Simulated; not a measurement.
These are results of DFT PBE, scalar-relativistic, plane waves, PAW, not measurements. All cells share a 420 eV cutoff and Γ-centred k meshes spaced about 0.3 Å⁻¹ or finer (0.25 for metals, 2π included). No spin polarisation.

Temperature and zero-point effects are left out.

Two relaxed structures of GeBi₅O:

A.

```xyz
14
Lattice="4.1314 0.0000 0.0000 0.0000 4.1314 0.0000 0.0000 0.0000 22.1801" Properties=species:S:1:pos:R:3 pbc="T T T"
Ge    2.0657    0.0000   12.1601
Ge    0.0000    2.0657   10.0200
Bi    2.0657    0.0000    1.2022
Bi    0.0000    2.0657   20.9779
Bi    0.0000    2.0657   17.0751
Bi    2.0657    0.0000   15.3703
Bi    0.0000    2.0657   12.9816
Bi    2.0657    0.0000    9.1985
Bi    2.0657    0.0000    5.1050
Bi    0.0000    2.0657    6.8098
Bi    0.0000    2.0657    3.3883
Bi    2.0657    0.0000   18.7918
O     0.0000    0.0000    0.0000
O     2.0657    2.0657    0.0000
```

B.

```xyz
14
Lattice="3.8191 0.0000 0.0000 0.0000 3.8191 0.0000 0.0000 0.0000 26.7396" Properties=species:S:1:pos:R:3 pbc="T T T"
Ge    1.9096    0.0000    0.9738
Ge    0.0000    1.9096   25.7658
Bi    1.9096    0.0000   22.8419
Bi    0.0000    1.9096    3.8977
Bi    1.9096    0.0000    5.6993
Bi    0.0000    1.9096    8.1651
Bi    1.9096    0.0000   10.1271
Bi    0.0000    1.9096   12.3229
Bi    0.0000    1.9096   21.0403
Bi    1.9096    0.0000   18.5744
Bi    0.0000    1.9096   16.6124
Bi    1.9096    0.0000   14.4167
O     0.0000    0.0000    0.0000
O     1.9096    1.9096    0.0000
```

**Question.** Which form is favoured at zero pressure, and by what margin per atom?

**Answer.** B is lower, by 43 meV/atom. A has space group P4/nmm (No. 129), 27.0 Å³/atom and no gap on its mesh; B has space group P4/nmm (No. 129), 27.9 Å³/atom and no gap. Counting Bi or Ge atoms around O (for each partner element, those within 1.25 times its shortest distance or 1.15 times the sum of covalent radii, where it is the nearest in units of that sum or under 1.3), A and B both have O 4. Both come from trial cells of a structure search.

These runs have no spin–orbit coupling, which can matter for Bi. Cells relaxed within their symmetry can be saddle points.

Of two of the runs behind this (PBE cell relaxation; inputs of 14 atoms), the shorter took 18 min of wall time and the longer 22 min, on one thread of Arm Neoverse V2. Launch command: `dft run input.yaml --threads 1 --pin off --max-ram 2560MiB --backend cpu --events-out ev --progress --plain --runs-dir out`. The hosts were shared, and the program was a development build.
